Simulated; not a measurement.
**Calculated ¹⁷O NMR of the central transition for BeP2O6**

Cell: a Materials Project structure (computed, not necessarily an observed phase), its atoms then relaxed with PBE in this cell.

Space group C222_1 (No. 20); a = 9.9459, b = 10.1961, c = 8.8660 Å.

```
site  Wyckoff  site symmetry       x       y       z
  Be       8c              1  0.2659  0.0940  0.7798
  P5       4a            2..  0.9381  0.0000  0.5000
  P6       8c              1  0.3797  0.7287  0.9747
 P10       4b            .2.  0.5000  0.9058  0.7500
 O13       8c              1  0.5376  0.3862  0.5528
 O14       8c              1  0.6670  0.1891  0.6018
 O15       8c              1  0.6303  0.0226  0.2352
 O17       8c              1  0.7759  0.8228  0.1316
 O22       8c              1  0.8663  0.0335  0.6426
 O24       8c              1  0.5014  0.8066  0.6095
```

One atom of each set is listed; the run and its k-mesh use a cell of 36 atoms with edges of 7.12, 7.12, 8.87 Å.

All values are calculated (DFT, r2SCAN, plane waves and PAW, scalar-relativistic, 500 eV cutoff, Γ-centred 3×3×3 k-points, Fermi–Dirac smearing 0.02 eV), not measured.

¹⁷O has I = 5/2 and Q = -25.58 mb (Pyykkö 2018); at 14.1 T its Larmor frequency is ν₀ = 81.4 MHz. Only the quadrupole interaction is simulated: positions count from each site's isotropic chemical shift, and J coupling is left out, as are shift anisotropy and dipolar coupling, which fast spinning averages.

Problem. Give C_Q, η, the quadrupolar product P_Q = |C_Q|(1 + η²/3)^½, the second-order isotropic shift and the breadth of the pattern (fast magic-angle spinning) for each O site.

Solution. 

| site | first shell | C_Q (MHz) | η | P_Q (MHz) | δ_QIS (ppm) | breadth (kHz) |
| --- | --- | --- | --- | --- | --- | --- |
| O13 | 2 P at 1.59–1.60 Å, angle 137° | -8.58 | 0.33 | 8.73 | -69.0 | 12.9 |
| O14 | 1 P at 1.48 Å, 1 Be at 1.58 Å, angle 171° | -6.50 | 0.11 | 6.51 | -38.4 | 6.91 |
| O15 | 1 P at 1.49 Å, 1 Be at 1.62 Å, angle 153° | -6.48 | 0.04 | 6.48 | -38.0 | 6.72 |
| O17 | 1 P at 1.49 Å, 1 Be at 1.62 Å, angle 151° | -6.34 | 0.02 | 6.34 | -36.4 | 6.39 |
| O22 | 1 P at 1.49 Å, 1 Be at 1.61 Å, angle 147° | -6.38 | 0.14 | 6.40 | -37.1 | 6.73 |
| O24 | 2 P at 1.60–1.61 Å, angle 133° | -8.56 | 0.42 | 8.80 | -70.1 | 13.2 |

δ_QIS = −(ν_Q²/30ν₀²)[I(I+1) − 3/4](1 + η²/3) × 10⁶ ppm with ν_Q = 3|C_Q|/[2I(2I−1)]; it falls as 1/B₀² in ppm, and the breadth as 1/B₀ in kHz.

At O13 and O24 V_zz runs parallel to the line that joins its two neighbours (within 2°) in each case. At O15 and O17 V_zz points along the shorter of its two bonds, to P (within 5°) in each case. At O14 V_zz points along the line of its two bonds (within 6°).

The largest force is 0.6 eV/Å, so the atoms aren't at the calculated equilibrium and relaxing them would move these values.

Hardware: 1 thread of Intel Xeon Processor @ 2.70GHz (x86_64; 62 cores open to the job, memory cap 3.0 GiB, no GPU), a shared host with a load of 0.9 a core. Wall time 2.2 min, CPU time 2.2 min, peak memory 1.6 GiB.
